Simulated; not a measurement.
Cu3SbP4: competing structures

These are results of DFT PBE, scalar-relativistic, plane waves, PAW, not measurements. All cells share a 420 eV cutoff and Γ-centred k meshes spaced at most about 0.3 Å⁻¹ (about 0.25 or finer for metals, 2π included). No spin polarisation.

Energies over the elements count from the elements' standard structures at the same level, with no fitted energy shifts. The references include black phosphorus.

These are static total energies at zero pressure. The comparison covers the computed candidates alone. For metals, differences of a few meV/atom aren't resolved. No dispersion correction is applied, so the spacing and binding between layers, chains or molecules are poorly described (P3m1), and this can change margins and order among such cells. These runs have no spin–orbit coupling, which can matter for Sb. The reference form of P is held partly by dispersion forces, which this level lacks.

Invented guesses were relaxed alike, and ends that match in structure were merged. ΔE counts from the first row. Coordination counts P atoms around Cu and Sb (those within 1.25 times the shortest such distance or 1.15 times the sum of covalent radii; a plus sign parts nearer from farther groups; the shortest distance is added where it is long for a bond; a slash parts the counts of unlike sites).

```csv
#,reached from,type and space group,atoms,Å³/atom,coordination,ΔE (meV/atom),gap on mesh (eV)
1,Ga4BiAs3 type (P-43m),P-43m (No. 215),8,19.5,"Cu 4, Sb 4",0,0.00
2,In4As3P type (Pmm2),Pmm2 (No. 25),8,19.4,"Cu 4, Sb 4",30,0.00
3,Zn3CdSe4 type (Amm2),Amm2 (No. 38),8,19.5,"Cu 4, Sb 4",39,0.00
4,Zn3CdO4 type (P3m1),P3m1 (No. 156),8,20.0,"Cu 4/5, Sb 3",64,0.00
5,random cell,Pm-3m (No. 221),8,15.9,"Cu 4, Sb 12+8 from 3.6 Å",148,0.00
```

The lowest: Space group P-43m (No. 215), cubic, a = 5.380 Å. Around Cu lie 4 P at 2.27 Å; Sb has 4 P at 2.53 Å; around P lie 3 Cu at 2.27 Å and 1 Sb at 2.53 Å. Its energy over the elements is +0.10 eV/atom. A positive value: parting into the elements would lower its energy. An observed structure of this formula, if there is one, may be missing.

```xyz
8
Lattice="5.3799 0.0000 0.0000 0.0000 5.3799 0.0000 0.0000 0.0000 5.3799" Properties=species:S:1:pos:R:3 pbc="T T T"
Cu    2.6899    2.6899    0.0000
Cu    2.6899    0.0000    2.6899
Cu    0.0000    2.6899    2.6899
Sb    0.0000    0.0000    0.0000
P     1.4609    1.4609    1.4609
P     1.4609    3.9190    3.9190
P     3.9190    1.4609    3.9190
P     3.9190    3.9190    1.4609
```

The second: Space group Pmm2 (No. 25), orthorhombic, a = 3.851 Å, b = 7.690 Å, c = 5.250 Å. Around Cu on a site of symmetry m lie 4 P at 2.25–2.28 Å; Cu on a site of symmetry mm2 has 4 P at 2.25–2.28 Å; around Sb lie 4 P at 2.55–2.57 Å; around P on a site of symmetry m lie 3 Cu at 2.28 Å and 1 Sb at 2.55 Å; 2 more sites not described. Counting P atoms around Cu and Sb, the first and the second both have Cu 4, Sb 4. Cells relaxed within their symmetry can be saddle points. Some types were kept out of the candidates beforehand, so the set may lack a known form.
